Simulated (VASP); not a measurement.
Wanted: the native input for a VASP 6.6.1 run.

```yaml
Task: relaxation of cell and atoms
Functional: PBE
Potentials_or_basis: VASP PAW PBE potentials, release 64 (Ge_d, Se)
Cutoff: 520 eV
k_mesh: 5 × 5 × 3
Occupations: gaussian, width 0.15 eV
Spin: no spin polarisation
Further_INCAR_settings: PREC = Normal; ALGO = Fast; EDIFF = 0.0001; IBRION = 2; EDIFFG = -0.08; NSW = 24; ISIF = 3
```

The structure of GeSe2 lies in POSCAR:

```
GeSe2
1.0
    3.6500000000      0.0000000000      0.0000000000
   -1.8250000000      3.1609927200      0.0000000000
    0.0000000000      0.0000000000      5.9500000000
Ge Se
1 2
Direct
    0.0000000000      0.0000000000      0.0000000000
    0.6666666700      0.3333333300      0.7500000000
    0.3333333300      0.6666666700      0.2500000000
```

The cell was built by a generator and needn't be a form met in nature.

One way to write it, as run:

INCAR

```
ALGO = Fast
EDIFF = 1E-4
EDIFFG = -0.08
ENCUT = 520
GGA = PE
IBRION = 2
ISIF = 3
ISMEAR = 0
LASPH = True
LCHARG = False
LREAL = False
LWAVE = False
NELM = 60
NSW = 24
PREC = Normal
SIGMA = 0.15
```

KPOINTS

```
k-points
0
Gamma
  5 5 3
```

Potentials or basis: VASP PAW PBE potentials, release 64 (Ge_d, Se).

Command:

```sh
$ cat potpaw_PBE.64/Ge_d/POTCAR potpaw_PBE.64/Se/POTCAR > POTCAR
$ mpirun -np 1 vasp_std > vasp.out
```

Results of the run:

| Item | Value |
| --- | --- |
| Relaxed volume | 24.32 Å³/atom |
| Relaxed cell | a = 3.633 Å, b = 3.633 Å, c = 6.384 Å, α = 90.00°, β = 90.00°, γ = 120.00° |
| Space group after relaxing (to 0.05 Å) | P-3m1 (No. 164) |
| Energy gained by relaxing | 10.7 meV/atom |
| Ionic steps | 20 |
| Pressure after relaxing | 0.5 GPa |
| Largest force after relaxing | 0.058 eV/Å |
| Band gap on the k mesh | none (metal or under the smearing width) |

Caveat: the k mesh is coarse (spacing up to 0.40 Å⁻¹), so the values aren't converged; this functional lacks dispersion, which binds the layers, so the pressure and a relaxed spacing across them are unreliable; the relaxation stopped at a loose force limit of 0.08 eV/Å, so its end isn't a converged minimum.

Wall time 43 s on 1 thread of Intel(R) Xeon(R) 6975P-C (Granite Rapids) (shared host), peak memory 0.15 GiB.
